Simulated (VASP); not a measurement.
Write the native input for VASP 6.6.1 that does the following.

```yaml
Task: single point
Functional: PBE
Dispersion: D3(BJ)
Potentials_or_basis: VASP PAW PBE potentials, release 64 (Si, H)
Cutoff: 520 eV
k_mesh: 1 × 1 × 1
Occupations: gaussian, width 0.05 eV
Spin: no spin polarisation
Further_INCAR_settings: LREAL = Auto; ALGO = Fast; EDIFF = 1e-06; NBANDS = 148; ISYM = 0
```

The structure of Si49H20 lies in POSCAR:

```
Si49H20                                 
1.0
    7.6805938572      7.6805938572      0.0000000000
   -7.6805938572      7.6805938572      0.0000000000
    0.0000000000      0.0000000000     23.4276500000
  Si              H             
    49    20
Selective dynamics
Direct
     0.6850383162351646    0.3150121100616958    0.4099184903561716   T   T   T
     0.8140858875300054    0.6823086022737935    0.4098333697256737   T   T   T
     0.0494579217264830    0.9506344573004785    0.4285072289814042   T   T   T
     0.3177077541478847    0.1859614263239600    0.4098209525643136   T   T   T
     0.9631238789279460    0.5402076259802737    0.4383994230680227   T   T   T
     0.2057066128554372    0.7942369069222830    0.4273967363389163   T   T   T
     0.4597981515485700    0.0369554547060628    0.4383272627246087   T   T   T
     0.5389904754004283    0.4610299093303857    0.4399428077067521   T   T   T
     0.8743012328156221    0.3902774318667031    0.3774048334298380   T   T   T
     0.8831985692961143    0.8717358700016370    0.3755862260771664   T   T   T
     0.1282924227959748    0.1168464009728530    0.3755800348496453   T   T   T
     0.3878936280047410    0.3768071032653761    0.3780231260417315   T   T   T
     0.1131154792493718    0.6304396827122768    0.3770919201385674   T   T   T
     0.3695900032899231    0.8867840455152204    0.3771071702215235   T   T   T
     0.6097492491515528    0.1257640802307825    0.3773673376183156   T   T   T
     0.6232412372371814    0.6121238054794289    0.3780188389990130   T   T   T
     0.9983280449229055    0.2521941363510263    0.3240114715347736   T   T   T
     0.0023386076359852    0.7497614645808282    0.3120357713165117   T   T   T
     0.2502732285722248    0.9976363321600326    0.3120559063435793   T   T   T
     0.4983677779267197    0.2511418994891994    0.3124611621220911   T   T   T
     0.2487757619707661    0.5012546955571765    0.3252060576477946   T   T   T
     0.4987965808827622    0.7512172259760598    0.3251933615368413   T   T   T
     0.7478445398857617    0.0016963711003242    0.3240085433874851   T   T   T
     0.7489156610575569    0.5016242115245958    0.3124694482844159   T   T   T
     0.8727112613270026    0.1273186857372976    0.2645097818301776   T   T   T
     0.8759707409799781    0.6250413272522237    0.2568154793480314   T   T   T
     0.1236799861894865    0.8763339278840362    0.2556473652526796   T   T   T
     0.3749608366264247    0.1240243641019225    0.2568236130069134   T   T   T
     0.1263165082725369    0.3746383250561441    0.2646394500152262   T   T   T
     0.3730430709087373    0.6269630922829715    0.2651557682279992   T   T   T
     0.6253896789523351    0.8737048184015169    0.2646379419020938   T   T   T
     0.6226157365470124    0.3774220198236460    0.2565890506002586   T   T   T
     0.7503273738067093    0.2496808988351516    0.2025667072571160   T   T   T
     0.7482703985707823    0.7518764994740745    0.2025712220572908   T   T   T
     0.9956452185061061    0.0043638866558223    0.2025021758550078   T   T   T
     0.2481264027174253    0.2517251821899247    0.2025737412459277   T   T   T
     0.0029472461078120    0.4973599491335122    0.2028086257184347   T   T   T
     0.2514415875868153    0.7485581413153970    0.2022935791487515   T   T   T
     0.5026418868546390    0.9970600872451719    0.2028099566450843   T   T   T
     0.4954383358492415    0.5045680675757545    0.2026988497114668   T   T   T
     0.8750000000000000    0.3750000000000000    0.1455075519999980   F   F   F
     0.8750000000000000    0.8750000000000000    0.1455075519999980   F   F   F
     0.1250000000000000    0.1250000000000000    0.1455075519999980   F   F   F
     0.3750000000000000    0.3750000000000000    0.1455075519999980   F   F   F
     0.1250000000000000    0.6250000000000000    0.1455075519999980   F   F   F
     0.3750000000000000    0.8750000000000000    0.1455075519999980   F   F   F
     0.6250000000000000    0.1250000000000000    0.1455075519999980   F   F   F
     0.6250000000000000    0.6250000000000000    0.1455075519999980   F   F   F
     0.2550010235874236    0.7446273975958836    0.5223667086915713   T   T   T
     0.9516281893000027    0.2983718106999973    0.1067115139999970   F   F   F
     0.7983718106999973    0.4516281893000027    0.1067115139999970   F   F   F
     0.9516281893000027    0.7983718106999973    0.1067115139999970   F   F   F
     0.7983718106999973    0.9516281893000027    0.1067115139999970   F   F   F
     0.2016281893000027    0.0483718106999973    0.1067115139999970   F   F   F
     0.0483718106999973    0.2016281893000027    0.1067115139999970   F   F   F
     0.4516281893000027    0.2983718106999973    0.1067115139999970   F   F   F
     0.2983718106999973    0.4516281893000027    0.1067115139999970   F   F   F
     0.2016281893000027    0.5483718106999973    0.1067115139999970   F   F   F
     0.0483718106999973    0.7016281893000027    0.1067115139999970   F   F   F
     0.4516281893000027    0.7983718106999973    0.1067115139999970   F   F   F
     0.2983718106999973    0.9516281893000027    0.1067115139999970   F   F   F
     0.7016281893000027    0.0483718106999973    0.1067115139999970   F   F   F
     0.5483718106999973    0.2016281893000027    0.1067115139999970   F   F   F
     0.7016281893000027    0.5483718106999973    0.1067115139999970   F   F   F
     0.5483718106999973    0.7016281893000027    0.1067115139999970   F   F   F
     0.3854560560986923    0.7799851084735716    0.5344095311556480   T   T   T
     0.1726207147695842    0.8119150971005193    0.5628575143623769   T   T   T
     0.2398815561407227    0.6092858544176868    0.5315903231516559   T   T   T
     0.0124524336931182    0.9876206492621189    0.4878064830548777   T   T   T
```

The cell was built by a generator and needn't be a form met in nature.

One way to write it, as run:

INCAR

```
SYSTEM = Si49H20
PREC     = Accurate       ! precision mode
ENCUT    = 520            ! plane-wave cutoff, eV
EDIFF    = 1E-6           ! SCF threshold, eV
ISMEAR   = 0              ! smearing method
SIGMA    = 0.05           ! smearing width, eV
LREAL    = Auto         
LASPH    = .True.         ! aspherical terms in the spheres
NELM     = 60             ! most SCF steps
ALGO     = Fast           ! electronic algorithm
ISIF     = 2              ! what is computed and relaxed
LWAVE    = .False.        ! write WAVECAR
LCHARG   = .False.        ! write CHGCAR
GGA      = PE             ! functional
IVDW     = 12             ! dispersion correction
NBANDS   = 148            ! bands
ISYM     = 0            
LUSENCCL = .False.
```

KPOINTS

```
regular mesh
0
Gamma
  1 1 1
  0 0 0
```

Potentials or basis: VASP PAW PBE potentials, release 64 (Si, H).

Launch:

```console
$ cat potpaw_PBE.64/Si/POTCAR potpaw_PBE.64/H/POTCAR > POTCAR
$ mpirun -np 1 vasp_gam > vasp.out
```

It gave:

```json
{
  "Largest force": "0.358 eV/Å",
  "Band gap on the k mesh": "0.50 eV, direct",
  "Dispersion energy per atom": "-0.186 eV"
}
```

Wall time 2.4 min on 1 × NVIDIA H100 80GB with 1 thread of AMD EPYC 7R13 Processor (Zen 3) (shared host), peak memory 2.3 GiB.
